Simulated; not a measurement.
**Polymorphs of Zr3GeTe4**

Method: DFT PBE, scalar-relativistic, plane waves, PAW. All cells share a 420 eV cutoff and Γ-centred k meshes spaced at most about 0.3 Å⁻¹ (about 0.25 or finer for metals, 2π included). No spin polarisation.

The zero of energy is the elements' standard structures at the same level; no fitted shifts are applied.

All energies are static (0 K, no zero-point motion). The comparison covers the computed candidates alone. Weakly bound directions are ill-defined at this level, which has no dispersion term (R-3m, Pmm2), and this can change margins and order among such cells. These runs have no spin–orbit coupling, which can matter for Te. The reference form of Te is held partly by dispersion forces, which this level lacks.

Invented guesses were relaxed alike, and ends that match in structure were merged. ΔE counts from the first row. Coordination counts Ge or Te atoms around Zr (for each partner element, those within 1.25 times its shortest distance or 1.15 times the sum of covalent radii, where it is the nearest in units of that sum or under 1.3; a slash parts the counts of unlike sites). The ends were matched against large subsets of the Crystallography Open Database and the Materials Project, so a missing match doesn't prove that a structure is unreported.

```tsv
#	reached from	type and space group	atoms	Å³/atom	coordination	ΔE (meV/atom)	gap on mesh (eV)	in databases
1	KCd4As3 type (R-3m)	R-3m (No. 166)	8	30.1	Zr 6	0	0.00	no match
2	Mn3CrTe4 type (P-3m1)	P-3m1 (No. 164)	8	25.0	Zr 6	246	0.00	no match
3	V3ReB4 type (Pmm2)	Pmm2 (No. 25)	8	25.9	Zr 5/7	289	0.00	no match
```

The lowest: Space group R-3m (No. 166), trigonal, a = 3.914 Å, c = 54.422 Å. Around Zr on a site of symmetry 3m lie 3 Ge at 2.75 Å and 3 Te at 2.91 Å; Zr on a site of symmetry -3m has 6 Te at 2.91 Å; around Ge lie 6 Zr at 2.75 Å; Te on its first site is surrounded by 3 Zr at 2.91 Å; Te on its second site is surrounded by 3 Zr at 2.91 Å. Its energy over the elements is −0.86 eV/atom. A negative formation energy is needed for stability but isn't enough: competing phases decide. An observed structure of this formula, if there is one, may be missing.

```cif
data_structure
_symmetry_space_group_name_H-M 'R-3m:H'
_symmetry_Int_Tables_number 166
_cell_length_a 3.9136
_cell_length_b 3.9136
_cell_length_c 54.4218
_cell_angle_alpha 90.000
_cell_angle_beta 90.000
_cell_angle_gamma 120.000
_cell_volume 721.87
loop_
_atom_site_label
_atom_site_type_symbol
_atom_site_symmetry_multiplicity
_atom_site_Wyckoff_symbol
_atom_site_fract_x
_atom_site_fract_y
_atom_site_fract_z
_atom_site_occupancy
Zr1 Zr 6 c 0.33333 0.66667 0.86228 1
Zr2 Zr 3 a 0.00000 0.00000 0.00000 1
Ge1 Ge 3 b 0.66667 0.33333 0.83333 1
Te1 Te 6 c 0.33333 0.66667 0.77061 1
Te2 Te 6 c 0.33333 0.66667 0.96636 1
```

The second: Space group P-3m1 (No. 164), trigonal, a = 3.807 Å, c = 15.915 Å. Zr on a site of symmetry -3m has 6 Te at 2.94 Å; around Zr on a site of symmetry 3m lie 6 Te at 2.94–2.95 Å; Ge is surrounded by 6 Te at 3.04 Å; Te on its first site is surrounded by 3 Zr at 2.94 Å and 3 Ge at 3.04 Å; 1 more site not described. Counting Ge or Te atoms around Zr, the first and the second both have Zr 6. Cells relaxed within their symmetry can be saddle points.

```
Zr Ge Te
1.0
     3.80727    0.00000    0.00000
    -1.90363    3.29719    0.00000
     0.00000    0.00000   15.91453
Zr Ge Te
3 1 4
Direct
  0.00000 0.00000 0.50000
  0.00000 0.00000 0.25405
  0.00000 0.00000 0.74595
  0.00000 0.00000 0.00000
  0.33333 0.66667 0.86833
  0.33333 0.66667 0.37755
  0.66667 0.33333 0.13167
  0.66667 0.33333 0.62245
```

Some structure types and database cells were kept out of the candidates from the start, so a known form may be missing.
